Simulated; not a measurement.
# F started in the widest void in rocksalt MgO, 65 atoms, charge 0

All numbers come from an electronic-structure code (PAW, plane waves, no spin–orbit coupling) at the single k point (¼, ¼, ¼) without its symmetry partners. The atoms were relaxed with PBEsol in a fixed cell; other functionals are single points on those atoms unless said otherwise. The valence top and gap of the host come from its small cell on a dense mesh, with the band extrema sought between the mesh points, lined up by the mean potential, PBEsol gap 4.62 eV, HSE06 gap 6.46 eV.

Cell: a = 8.429 Å, b = 8.429 Å, c = 8.429 Å, α = 90.00°, β = 90.00°, γ = 90.00°.

Nearest atoms after relaxation, from the placed atom (for vacancies from the middle of the vacant sites): Mg at 1.86 Å, Mg at 1.87 Å, Mg at 1.87 Å, O at 1.88 Å, O at 2.33 Å, O at 2.33 Å, O at 2.34 Å, Mg at 2.56 Å.

Chemical potentials μ are those of reference phases of the elements at zero temperature by the same functional (the usual solids, diamond for C, grey Sn, and the molecules H2, N2, O2, F2, Cl2, Br2 and S8).

```
functional  E(defect) − E(host) − Σ nμ + q·E_VBM (eV)  monopole (eV)  alignment (eV)  formation energy at E_F = VBM (eV)  moment (μB)                            wall time, shared host
    PBEsol                                       2.25           0.00            0.00                                2.25          1.0  2.9 min on 8 threads of Neoverse-V1 (relaxation)
     HSE06                                       2.28           0.00            0.00                                2.28          1.0                11 min on 8 threads of Neoverse-V1
```

HSE06 one-electron levels near the gap (the ten most localised at most), from the host's valence top:

| level (eV) | spin | filling | atoms sharing it | element of the atom with most weight |
| --- | --- | --- | --- | --- |
| -0.23 | down | 1.00 | 16.6 | O |
| -0.19 | down | 1.00 | 15.9 | O |
| -0.18 | up | 1.00 | 17.7 | O |
| -0.10 | up | 1.00 | 28.5 | spread |
| -0.06 | down | 1.00 | 19.3 | O |
| -0.03 | down | 1.00 | 19.5 | spread |
| 0.06 | up | 1.00 | 15.6 | O |
| 3.91 | down | 0.00 | 2.2 | O |

All elements are taken at their own reference at once; growth conditions shift these energies, within the limits that competing phases set.

One k point and a cell of this size can leave errors of several tenths of an eV in such numbers.
